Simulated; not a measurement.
The calculation used DFT PBE, scalar-relativistic, plane waves, PAW. Settings: cutoff 420 eV, Γ-centred meshes spaced at most about 0.3 Å⁻¹ (2π included), Gaussian smearing. No spin polarisation.

Temperature and zero-point effects are left out.

Two forms of MgZn3Se3S were relaxed alike.

A.

```
Mg Zn Se S
1.0
     8.08726    0.00000    0.00000
     0.00000    6.99112    0.00000
     0.00000    0.00000    6.64209
Mg Zn Se S
2 6 6 2
Direct
  0.50000 0.16837 0.51556
  0.00000 0.83163 0.01556
  0.75797 0.66962 0.49557
  0.24203 0.66962 0.49557
  0.00000 0.15835 0.49635
  0.25797 0.33038 0.99557
  0.74203 0.33038 0.99557
  0.50000 0.84165 0.99635
  0.50000 0.82583 0.37040
  0.75681 0.33583 0.36949
  0.24319 0.33583 0.36949
  0.00000 0.17416 0.87040
  0.74319 0.66417 0.86949
  0.25681 0.66417 0.86949
  0.00000 0.83461 0.38757
  0.50000 0.16539 0.88757
```

B.

```
Mg Zn Se S
1.0
     8.08099    0.00000    0.00000
     0.00000    7.02648    0.00000
     0.00000    0.00000    6.61744
Mg Zn Se S
2 6 6 2
Direct
  0.50000 0.15012 0.49439
  0.00000 0.84988 0.99439
  0.74339 0.66907 0.49569
  0.25661 0.66907 0.49569
  0.00000 0.17497 0.51341
  0.24339 0.33093 0.99569
  0.75661 0.33093 0.99569
  0.50000 0.82503 0.01341
  0.00000 0.84103 0.38716
  0.75538 0.33689 0.37108
  0.24462 0.33689 0.37108
  0.50000 0.15897 0.88716
  0.74462 0.66311 0.87108
  0.25538 0.66311 0.87108
  0.50000 0.81895 0.37150
  0.00000 0.18105 0.87150
```

Question: Which placement of the atoms is lower in energy, and by how much?

Answer: They are level within the accuracy (2 meV/atom apart, with B the lower in these runs). The two share one framework of sites and differ in which element sits where. A has space group Pmn2_1 (No. 31), 23.5 Å³/atom and a gap of 1.66 eV on its mesh; B has space group Pmn2_1 (No. 31), 23.5 Å³/atom and a gap of 1.68 eV. Counting S or Se atoms around Mg and Zn (for each partner element, those within 1.25 times its shortest distance or 1.15 times the sum of covalent radii, where it is the nearest in units of that sum or under 1.3), A and B both have Mg 4, Zn 4. In A, around Mg lie 1 S at 2.47 Å and 3 Se at 2.57–2.58 Å; around Zn on a site of symmetry 1 lie 1 S at 2.38 Å and 3 Se at 2.48–2.50 Å; Se on a site of symmetry m is surrounded by 3 Zn at 2.49–2.50 Å and 1 Mg at 2.58 Å; around S lie 3 Zn at 2.38 Å and 1 Mg at 2.47 Å; 2 more sites not described. In B, around Mg lie 1 S at 2.47 Å and 3 Se at 2.58–2.60 Å; Zn on a site of symmetry 1 has 1 S at 2.38 Å and 3 Se at 2.48–2.51 Å; Se on a site of symmetry m has 3 Zn at 2.49–2.51 Å and 1 Mg at 2.60 Å; S has 3 Zn at 2.37–2.38 Å and 1 Mg at 2.47 Å; 2 more sites not described. Both come from invented guesses. The lowest form computed isn't among them: it has space group P3m1 (No. 156), 23.5 Å³/atom and lies 17 meV/atom below the best shown.

Kohn–Sham gaps at this level usually fall short of measured ones.
